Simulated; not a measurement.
Method: DFT PBE, scalar-relativistic, plane waves, PAW. Settings: cutoff 420 eV, Γ-centred meshes spaced at most about 0.3 Å⁻¹, and about 0.25 Å⁻¹ or finer for metals (2π included), Gaussian smearing. No spin polarisation.

Temperature and zero-point effects are left out.

Two forms of PdPtS₃ were relaxed alike.

A.

```yaml
crystal:
  lattice:
    - [5.72327, 0.00000, 0.00000]
    - [-2.86164, 4.95650, 0.00000]
    - [0.00000, 0.00000, 6.87376]
  atoms:
    - { symbol: Pd, position: [0.66667, 0.33333, 0.25000] }
    - { symbol: Pd, position: [0.33333, 0.66667, 0.75000] }
    - { symbol: Pt, position: [0.00000, 0.00000, 0.00000] }
    - { symbol: Pt, position: [0.00000, 0.00000, 0.50000] }
    - { symbol: S, position: [0.83197, 0.66393, 0.75000] }
    - { symbol: S, position: [0.33607, 0.16803, 0.75000] }
    - { symbol: S, position: [0.83197, 0.16803, 0.75000] }
    - { symbol: S, position: [0.16803, 0.33607, 0.25000] }
    - { symbol: S, position: [0.66393, 0.83197, 0.25000] }
    - { symbol: S, position: [0.16803, 0.83197, 0.25000] }
```

B.

```yaml
crystal:
  lattice:
    - [3.89039, 0.00000, 0.00000]
    - [-1.94519, 3.36917, 0.00000]
    - [0.00000, 0.00000, 8.94765]
  atoms:
    - { symbol: Pd, position: [0.00000, 0.00000, 0.00000] }
    - { symbol: Pt, position: [0.66667, 0.33333, 0.50000] }
    - { symbol: S, position: [0.33333, 0.66667, 0.88326] }
    - { symbol: S, position: [0.33333, 0.66667, 0.11674] }
    - { symbol: S, position: [0.00000, 0.00000, 0.50000] }
```

Question: Which is lower in energy, and by how much?

Answer: B is lower, by 96 meV/atom. A has space group P6_3/mmc (No. 194), 19.5 Å³/atom and no gap on its mesh; B has space group P-6m2 (No. 187), 23.5 Å³/atom and no gap. Counting S atoms around Pd and Pt (those within 1.25 times the shortest such distance or 1.15 times the sum of covalent radii), A has Pd 6, Pt 6 and B has Pd 6, Pt 3. B holds S–S pairs (shortest 2.09 Å); in A the shortest S–S distance is 2.84 Å. Even the lower one lies +0.12 eV/atom against the reference forms of the elements (uncorrected), so neither is stable at this level. Both come from invented guesses.

No dispersion correction is applied, so the spacing and binding between layers, chains or molecules are poorly described (P-6m2), and this can change margins and order among such cells. These runs have no spin–orbit coupling, which can matter for Pt. Cells relaxed within their symmetry can be saddle points.
